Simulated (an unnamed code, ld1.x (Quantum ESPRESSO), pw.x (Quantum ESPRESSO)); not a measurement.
From atom to crystal: RRKJ potential for tantalum

ld1.x (Quantum ESPRESSO) 7.5 input, shortened:

```
&input
   title='Ta', zed=73., rel=1, dft='PBE', iswitch=3,
   config='[Xe] 4f14 5d3 6s2 6p0'
 /
 &inputp
   pseudotype=2, tm=.false., rho0=0.02, lloc=0,
   nlcc=.false.
 /
3
6P  2  1   0.00   0.00  4.20  4.20  0.0
5D  3  2   3.00   0.00  1.80  1.80  0.0
6S  1  0   2.00   0.00  2.95  2.95  0.0
 &test
   configts(1)='5d3 6s2 6p0'
 /
```

Crystal test: sc Ta in pw.x 7.5, no spin, 12³ k-points, Fermi–Dirac smearing 0.01 Ry, cutoffs 60/240 Ry. The lattice is a test structure that the element need not adopt, and mesh and smearing are coarse.

pw.x input:

```
&control
  calculation='scf', prefix='x', pseudo_dir='./', outdir='./tmp', tstress=.true., disk_io='low'
/
&system
  ibrav=0, nat=1, ntyp=1, ecutwfc=60, ecutrho=240, nbnd=9,
  occupations='smearing', smearing='fd', degauss=0.01
/
&electrons
  conv_thr=1e-09, mixing_beta=0.4, electron_maxstep=70
/
ATOMIC_SPECIES
Ta 1.0 Ta.UPF
CELL_PARAMETERS angstrom
  2.73132247 0.00000000 0.00000000
  0.00000000 2.73132247 0.00000000
  0.00000000 0.00000000 2.73132247
ATOMIC_POSITIONS crystal
Ta 0.0000 0.0000 0.0000
K_POINTS automatic
12 12 12 0 0 0
```

```bash
pw.x < Ta.scf.in > Ta.scf.out
```

Question: How does the run end?

Answer: It converges; the pressure is 4.80 GPa against 1.79 GPa from all-electron LAPW. The largest radius (4.20 bohr) exceeds half the bond length (2.58 bohr), so the spheres overlap, which is one possible source of error among others. This is a poor potential for the solid. The log shows:

```
Message from routine setup:
     using ibrav=0 with symmetry is DISCOURAGED, use correct ibrav instead
     lattice parameter (alat)  =       5.1615  a.u.
     unit-cell volume          =     137.5041 (a.u.)^3
     number of electrons       =         5.00
     number of Kohn-Sham states=            9
     kinetic-energy cutoff     =      60.0000  Ry
     charge density cutoff     =     240.0000  Ry
     scf convergence threshold =      1.0E-09
     Exchange-correlation= PBE
     number of k points=    84  Fermi-Dirac smearing, width (Ry)=  0.0100
     iteration #  1     ecut=    60.00 Ry     beta= 0.40
     total energy              =      -9.99194984 Ry
     estimated scf accuracy    <       0.01079114 Ry
     iteration #  2     ecut=    60.00 Ry     beta= 0.40
     total energy              =      -9.99399767 Ry
     estimated scf accuracy    <       0.00349138 Ry
     iteration #  3     ecut=    60.00 Ry     beta= 0.40
     total energy              =      -9.99461050 Ry
     estimated scf accuracy    <       0.00022495 Ry
     iteration #  4     ecut=    60.00 Ry     beta= 0.40
     total energy              =      -9.99467012 Ry
     estimated scf accuracy    <       0.00000208 Ry
     iteration #  5     ecut=    60.00 Ry     beta= 0.40
     total energy              =      -9.99467138 Ry
     estimated scf accuracy    <       0.00000034 Ry
     iteration #  6     ecut=    60.00 Ry     beta= 0.40
     the Fermi energy is    10.3150 ev
!    total energy              =      -9.99467155 Ry
     estimated scf accuracy    <          8.7E-10 Ry
     smearing contrib. (-TS)   =      -0.00379324 Ry
     The total energy is F=E-TS. E is the sum of the following terms:
     one-electron contribution =       6.57674647 Ry
     hartree contribution      =       0.18717201 Ry
     xc contribution           =      -3.01206609 Ry
     ewald contribution        =     -13.74273071 Ry
     convergence has been achieved in   6 iterations
          total   stress  (Ry/bohr**3)                   (kbar)     P=       48.00
```

One of the runs behind this took 2.2 s of wall time on one thread of Arm Neoverse N1. The host was shared with other jobs.
